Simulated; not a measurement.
**Phonon-limited resistivity of SrHg — the program, plane waves and PAW**

Space group Pm-3m (No. 221), 2 atoms in the cell of the first input below: a = 3.914 Å, b = 3.914 Å, c = 3.914 Å, α = 90.00°, β = 90.00°, γ = 90.00°.

The cell was built from a prototype of a structure type listed for this compound, relaxed without spin–orbit coupling to zero pressure (pressure 0.0 GPa with this functional, without spin–orbit coupling). Functional: PBEsol.

Input:

```yaml
crystal:
  lattice:
    - [3.9138541792, 0.0, 0.0]
    - [0.0, 3.9138541792, 0.0]
    - [0.0, 0.0, 3.9138541792]
  atoms:
    - { symbol: Sr, position: [0.0, 0.0, 0.0] }
    - { symbol: Hg, position: [0.5, 0.5, 0.5] }
basis:
  ecutwfc: 420
  ecutrho_ratio: 4
kpoints:
  mp_grid: { grid: [10, 10, 10] }
hamiltonian:
  xc: pbesol
scf:
  occupations: { method: methfessel_paxton, width: 0.2 }
output: {}
phonons:
  supercell: [2, 2, 2]
  qpath:
    path:
      - [[0.0, 0.0, 0.0], [0.0, 0.5, 0.0], [0.5, 0.5, 0.0], [0.0, 0.0, 0.0], [0.5, 0.5, 0.5], [0.0, 0.5, 0.0]]
      - [[0.5, 0.5, 0.5], [0.5, 0.5, 0.0]]
    npoints: 6
  electrical_resistivity: { mesh: [20, 20, 20], temperatures: [50, 100, 200, 300, 500] }
  superconductivity: { mesh: [20, 20, 20], eliashberg_equations: false }
```

```bash
dft run input.yaml --threads 8 --pin off --max-ram 15360MiB --backend cpu --events-out ev --progress --plain --runs-dir out
```

Time: 51 s on 8 threads of AMD EPYC 7R43 64-Core Processor (Zen 3), with other jobs on the host, peak memory 3.3 GiB.

λ_tr,xx from the finest mesh down: 0.425, 0.426, 0.354. The next coarser mesh moves the resistivity at 300 K by 12 % along the axis that moves most.

The run gives λ_tr,xx = 0.425 and a Drude plasma energy ħω_p,xx = 5.12 eV.

Q: Estimate the resistivity along x at 300 K from the high-temperature formula.

A: ħ/τ = 2π λ_tr k_B T = 0.0690 eV and ρ = 1/(ε0 ω_p² τ) = 19.57 μΩ cm. The Boltzmann solution gives 18.96 μΩ cm, so the estimate is 3 % high, which is less than the mesh moves the solution along x.

```
T (K)  ρ_xx (μΩ cm)  ρ_zz (μΩ cm)  formula, xx  R_H, field along x, y or z (10⁻¹¹ m³/C)
   50          2.39          2.39         3.26                                   -1.23*
  100          5.94          5.94         6.52                                     1.57
  200         12.56         12.56        13.05                                     2.41
  300         18.96         18.96        19.57                                     2.73
  500         31.56         31.56        32.62                                     3.17
```

A star marks Hall coefficients that aren't converged: the next coarser mesh moves them by over a fifth (field along z at 50 K: -1.23 against -1.72). At 300 K the next coarser mesh moves R_H by up to 12 %.

At 50 K the solution is 0.73 times the linear formula, and at 500 K 0.97 times. The formula is meant for temperatures above the phonon energies and for bands that vary little within k_B T.

Caveats: melting below the highest temperature wasn't checked; no spin-orbit coupling, which matters for these elements; not converged in the fine mesh; small supercell, couplings not converged in it.
